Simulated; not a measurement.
Settings compared: FeF3

Run with:

```bash
dft run input.yaml --threads 1 --pin off --max-ram 2560MiB --backend cpu --events-out ev --progress --plain --runs-dir out
```

The input file (plane waves):

```yaml
crystal:
  lattice:
    - [0.0, 3.94295657, 3.94295657]
    - [3.94295657, 0.0, 3.94295657]
    - [3.94295657, 3.94295657, 0.0]
  atoms:
    - { symbol: Fe, position: [0.0, 0.0, 0.0], spin: -3.8 }
    - { symbol: Fe, position: [0.5, 0.5, 0.5], spin: 3.8 }
    - { symbol: F, position: [0.75, 0.25, 0.25] }
    - { symbol: F, position: [0.25, 0.75, 0.75] }
    - { symbol: F, position: [0.25, 0.75, 0.25] }
    - { symbol: F, position: [0.75, 0.25, 0.75] }
    - { symbol: F, position: [0.25, 0.25, 0.75] }
    - { symbol: F, position: [0.75, 0.75, 0.25] }
kpoints:
  mp_grid: { grid: [4, 4, 4], shift: [0, 0, 0] }
magnetization:
  spin_polarized: true
scf:
  occupations: { method: fermi_dirac }
hamiltonian:
  pseudopotentials: { kind: paw }
  xc: pbesol
basis:
  ecutwfc: 420
output:
  forces: true
  stress: true
  eigenvalues: true
```

Origin of the cell: a known structure type with other elements, at an estimated volume, so it need not be a known compound.

The smearing width isn't typed, so it takes its default of 0.1 eV.

Output of this run (shortened):

```
Pseudopotentials: kind: paw
Pseudopotential: Fe, paw, valence charge 16, recommended cutoff 420 eV (normal), Fe.paw
Pseudopotential: F, paw, valence charge 7, recommended cutoff 420 eV (normal), F.paw
Functional definition: PBEsol
  exchange = pbesol_x
  correlation = pbesol_c
Crystal: 8 atoms, lattice volume = 122.602 Å³
Basis set: ecut = 420 eV, 2421 PW (Γ), exchange–correlation on 80×80×80 points (8 copies of the dense FFT grid, shifted against one another)
Bands: 49, of which v1, the nominal top of the filled ones, is band 37 counted from 1 (36 counted from 0)
Symmetry: 48 space group operations
Space group: Fm-3m (ITA 225), of the structure as read, at distance tolerance 5.0e-5 Å
Magnetic group: BNS 225.121 (UNI 1623), of the structure as read, at distance tolerance 5.0e-5 Å
k-points: 8 of 64
[… 7 lines left out …]
Starting moments: Σ|m| = 7.6 μB on 2 of 8 sites
Starting magnetic order: antiferromagnet; a translation exchanges its spin sublattices: spin-degenerate at every k-point
Functional: x = pbesol(κ = 0.804, μ = 0.123457), c = pbesol(β = 0.046)
SCF iter   1: F=—  HF=-13706.162904 eV  Δρ=1.49e-1  dr2=9.25e1  dr2_m=1.60e0  M=0.000 μB ∫|m|=5.130 μB  defer=2
SCF iter   2: F=—  HF=-13700.629842 eV  Δρ=4.62e-2  dr2=2.18e0  dr2_m=1.87e0  M=0.000 μB ∫|m|=7.870 μB  defer=15
SCF iter   3: F=—  HF=-13700.200345 eV  Δρ=3.87e-2  dr2=8.55e-1  dr2_m=1.38e0  M=0.000 μB ∫|m|=8.128 μB  defer=15
SCF iter   4: F=—  HF=-13700.562702 eV  Δρ=1.64e-2  dr2=5.49e-1  dr2_m=1.47e-1  M=0.000 μB ∫|m|=8.636 μB  defer=15
SCF iter   5: F=—  HF=-13700.590688 eV  Δρ=6.80e-3  dr2=8.91e-2  dr2_m=3.06e-2  M=0.000 μB ∫|m|=8.614 μB  defer=15
[… 2 lines left out …]
SCF iter   8: F=—  HF=-13700.583996 eV  Δρ=2.89e-4  dr2=2.04e-4  dr2_m=3.31e-5  M=0.000 μB ∫|m|=8.568 μB  defer=15
SCF iter   9: F=—  HF=-13700.584042 eV  Δρ=7.65e-5  dr2=1.21e-5  dr2_m=3.66e-6  M=0.000 μB ∫|m|=8.569 μB  defer=15
SCF iter  10: F=—  HF=-13700.584056 eV  Δρ=9.06e-6  dr2=3.24e-7  dr2_m=1.14e-8  M=0.000 μB ∫|m|=8.569 μB  defer=15
SCF iter  11: F=—  HF=-13700.584056 eV  Δρ=9.21e-7  dr2=3.07e-9  dr2_m=5.27e-10  M=0.000 μB ∫|m|=8.570 μB  defer=15
SCF iter  12: F=-13700.584056 eV  HF=-13700.584056 eV  Δρ=2.64e-7  dr2=1.12e-10  dr2_m=5.73e-11  M=0.000 μB ∫|m|=8.570 μB
SCF 1 converged in 12 iterations: F = -13700.584056 eV  dr2 = 1.12e-10
SCF converged after 12 iterations
Magnetization: 0.0000 μB (37.0000 up, 37.0000 down)
Absolute magnetization: 8.5753 μB (∫|ρ↑−ρ↓|, with the PAW one-centre terms)
Spin contamination: 4.6302 ħ² per cell (⟨S²⟩ above its minimum at these occupations)
Per-site moments (μB) at R_I (Å): [(-3.828897, 0.813235), (3.828897, 0.813235), (2.934e-16, 0.813235), (-3.014e-16, 0.813235), (2.645e-16, 0.813235), (-2.724e-16, 0.813235), (-9.338e-18, 0.813235), (1.402e-18, 0.813235)]
Free energy (F): -13700.584056 eV
Harris-Foulkes:  -13700.584056 eV  (|F-HF|=2.46e-10)
Internal energy: -13700.583776 eV  (E = F + TS)
E sigma→0 (E₀):  -13700.583916 eV
Entropy (-TS):   -0.000280 eV (-0.035 meV/atom)
Fermi energy:    1.660356 eV
--- Per-component energies (eV) ---
  E_band       = -1305.453619
  E_kinetic    = 1890.097953
  E_local      = -11642.474134  (includes V_loc(G=0)·N_el)
  E_nonlocal   = 897.717711
  E_hartree    = 4712.185076
  E_xc         = -691.612247
  E_vxc        = -892.036840  (∫ρ·V_xc dr)
  E_paw        = -3830.449267  (= ΣΔE_a)
  E_vpaw       = -983.142687  (= ΣTr[D̂ρ^β])
  E_aug_tail   = 0.014566  (compensation charges beyond the density's cutoff)
  E_ewald      = -5036.676495
  E_core_change = 0.613059  (= ΣΔE_core)
  E_smearing   = -0.000280  (= −TS)
[… 5 lines left out …]
  atom   4  F      0.000000    -0.000000    -0.000000
  atom   5  F      0.000000    -0.000000     0.000000
  atom   6  F      0.000000     0.000000    -0.000000
  atom   7  F      0.000000    -0.000000    -0.000000
  atom   8  F      0.000000     0.000000     0.000000
  max |Σ_I F_I| component: 0.0 eV/Å
--- Stress (GPa, compression-positive) ---
       -7.046115      -0.000000       0.000000
        0.000000      -7.046115       0.000000
       -0.000000       0.000000      -7.046115
  P = ⅓ Tr σ = -7.0461 GPa (-70.461 kbar)
```

The same input was run again with these changes:

1. `hamiltonian.xc` pbesol → pbe
2. `scf.n_extra_bands` default → 4
3. `scf.algorithm` default → density_mixing; `scf.convergence.dr2_threshold` default → 1.0e-11; `basis.ecutrho_ratio` default → 12
4. `scf.occupations` { method: fermi_dirac } → default; `scf.max_iter` default → 75

| run | end | SCF iterations | P (GPa) | max force component (eV/Å) | moment (μB) | ΔE(σ→0) (meV/atom) |
| --- | --- | --- | --- | --- | --- | --- |
| base | converged | 12 | -7.05 | 0.000 | 0.00 | 0 |
| 1 | converged | 11 | -3.67 | 0.000 | 0.00 | – |
| 2 | converged | 13 | -7.05 | 0.000 | 0.00 | 0.00 |
| 3 | converged | 14 | -7.05 | 0.000 | 0.00 | 0.01 |
| 4 | input refused | 0 | – | – | – | – |

Energies are compared only where functional, datasets, charge and starting cell are the same.

Caveats of the base run: one start, so the magnetic state may not be the lowest.

Time of the base run: 3.1 s of wall time on 1 CPU thread(s) of a shared host, from the program's own first density.
